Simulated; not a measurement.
# Course of a relaxation: BeZnSe2

Recipe of this trial structure of BeZnSe2: random cell by space group and Wyckoff sites (Immm, No. 71). Lengths were set from tabulated atomic sizes, so they are only a guess.

```cif
data_structure
_symmetry_space_group_name_H-M 'P 1'
_symmetry_Int_Tables_number 1
_cell_length_a 4.8687
_cell_length_b 4.8687
_cell_length_c 4.8687
_cell_angle_alpha 111.946
_cell_angle_beta 110.261
_cell_angle_gamma 106.259
_cell_volume 88.61
loop_
_atom_site_label
_atom_site_type_symbol
_atom_site_fract_x
_atom_site_fract_y
_atom_site_fract_z
_atom_site_occupancy
Be1 Be 0.50000 0.50000 0.00000 1
Zn1 Zn 0.00000 0.00000 0.00000 1
Se1 Se 0.50000 0.00000 0.50000 1
Se2 Se 0.00000 0.50000 0.50000 1
```

These are results of an electronic-structure code, DFT PBE, scalar-relativistic, plane waves, PAW, not measurements. Cutoff 420 eV, Gaussian smearing, Γ-centred meshes. Cell and atoms relax first on a coarse mesh and then on a finer one. In between, the cell is made exact in the group found at 0.06 Å. In metals the finer mesh still leaves noise of several meV/atom or more. The steps can't lower the symmetry of their start. No spin polarisation.

Steps on the 14×14×14 mesh (4 atoms, 28 steps). The free energy counts from the last step; some steps are skipped; the plane-wave basis is renewed at times, which shifts energy and pressure.

```tsv
step	ΔF (meV/atom)	V (Å³/atom)	P (GPa)
1	158.5	19.09	-0.23
4	145.9	19.86	0.58
7	80.2	21.78	0.89
10	48.0	22.78	1.16
13	15.6	25.36	0.45
16	10.5	26.98	0.00
19	2.9	28.56	0.08
22	1.7	30.37	0.00
25	0.3	31.80	0.01
28	0.0	32.75	0.00
```

The relaxed structure, after a last relaxation on the converged mesh:

```
Be Zn Se
1.0
    -2.43055    2.43055    5.54433
     2.43055   -2.43055    5.54433
     2.43055    2.43055   -5.54433
Be Zn Se
1 1 2
Direct
  0.50000 0.50000 0.00000
  0.00000 0.00000 0.00000
  0.50000 0.00000 0.50000
  0.00000 0.50000 0.50000
```

The symmetry goes from Immm (No. 71) to I4/mmm (No. 139). The volume per atom grows by 47.9 %, from 22.2 to 32.8 Å³. The shortest distance goes from 2.72 Å (Be–Se and Zn–Se) to 2.43 Å (Be–Se and Zn–Se). The energy falls by about 0.29 eV/atom (the start's value is from the coarse mesh). Be has 4 Se at 2.43 Å; Zn is surrounded by 4 Se at 2.43 Å; Se is surrounded by 2 Be at 2.43 Å and 2 Zn at 2.43 Å.

```
Volume per atom                             : 32.8 Å³
Density                                     : 2.9 g/cm³
Formation energy                            : −0.02 eV/atom
Gap on the 14×14×14 mesh of the 4-atom cell : 0 eV (a metal)
```

Energies over the elements count from the elements' standard structures at the same level, with no fitted energy shifts.

The last run used Gaussian smearing of 0.10 eV. The k mesh leaves some 4 meV/atom of noise in the energy of each metallic cell. No dispersion correction is applied, so the spacing and binding between layers, chains or molecules are poorly described. The reference form of Se is held partly by dispersion forces, which this level lacks. A structure relaxed within its symmetry needn't be a true minimum. In all, the 5 runs took 18 min on 1 thread of Intel(R) Xeon(R) Platinum 8488C (Sapphire Rapids) (shared host). Another cell of BeZnSe2 relaxed alike, in P-4m2, lies 0.71 eV/atom lower, so this cell isn't the stable form at this level.
